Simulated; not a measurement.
Theory: DFT PBE, scalar-relativistic, plane waves, PAW. Settings: cutoff 420 eV, Γ-centred meshes spaced at most about 0.3 Å⁻¹, and about 0.25 Å⁻¹ or finer for metals (2π included), Gaussian smearing. No spin polarisation.

All energies are static (0 K, no zero-point motion).

Compare these two cells of Sn3TeN4, each relaxed at this level.

A.

```yaml
crystal:
  lattice:
    - [4.81388, -4.23445, 0.00000]
    - [4.81388, 4.23445, 0.00000]
    - [-4.01602, 0.00000, 4.91672]
  atoms:
    - { symbol: Sn, position: [0.50000, 0.00000, 0.00000] }
    - { symbol: Sn, position: [0.00000, 0.50000, 0.00000] }
    - { symbol: Sn, position: [0.50000, 0.50000, 0.00000] }
    - { symbol: Te, position: [0.50000, 0.50000, 0.50000] }
    - { symbol: N, position: [0.89307, 0.02626, 0.71298] }
    - { symbol: N, position: [0.97374, 0.10693, 0.28702] }
    - { symbol: N, position: [0.10693, 0.97374, 0.28702] }
    - { symbol: N, position: [0.02626, 0.89307, 0.71298] }
```

B.

```yaml
crystal:
  lattice:
    - [3.79505, 0.00000, 0.00000]
    - [0.00000, 5.44070, 0.00000]
    - [0.00000, 0.00000, 17.38024]
  atoms:
    - { symbol: Sn, position: [0.50000, 0.50000, 0.50000] }
    - { symbol: Sn, position: [0.50000, 0.00000, 0.00000] }
    - { symbol: Sn, position: [0.50000, 0.00000, 0.50000] }
    - { symbol: Te, position: [0.00000, 0.50000, 0.00000] }
    - { symbol: N, position: [0.14488, 0.00000, 0.24532] }
    - { symbol: N, position: [0.85512, 0.00000, 0.75468] }
    - { symbol: N, position: [0.85512, 0.00000, 0.24532] }
    - { symbol: N, position: [0.14488, 0.00000, 0.75468] }
```

Task: Which would you expect to be lower, and how large is the difference?

Result: A is lower, by 95 meV/atom. A has space group C2/m (No. 12), 25.1 Å³/atom and no gap on its mesh; B has space group Pmmm (No. 47), 44.9 Å³/atom and no gap. Counting N or Te atoms around Sn (for each partner element, those within 1.25 times its shortest distance or 1.15 times the sum of covalent radii, where it is the nearest in units of that sum or under 1.3; the shortest distance is added where it is long for a bond; a slash parts the counts of unlike sites), A has Sn 2/4 from 2.7 Å and B has Sn 4 from 3.3 Å/8 from 4.6 Å/16 from 5.4 Å. A and B both hold N–N pairs as short as in free N₂ molecules. Even the lower one lies +0.29 eV/atom against the reference forms of the elements (uncorrected), so neither is stable at this level. Both come from invented guesses.

Weakly bound directions are ill-defined at this level, which has no dispersion term (Pmmm), and this can change margins and order among such cells. Spin–orbit coupling, which can matter for Te, is left out. Cells relaxed within their symmetry can be saddle points.
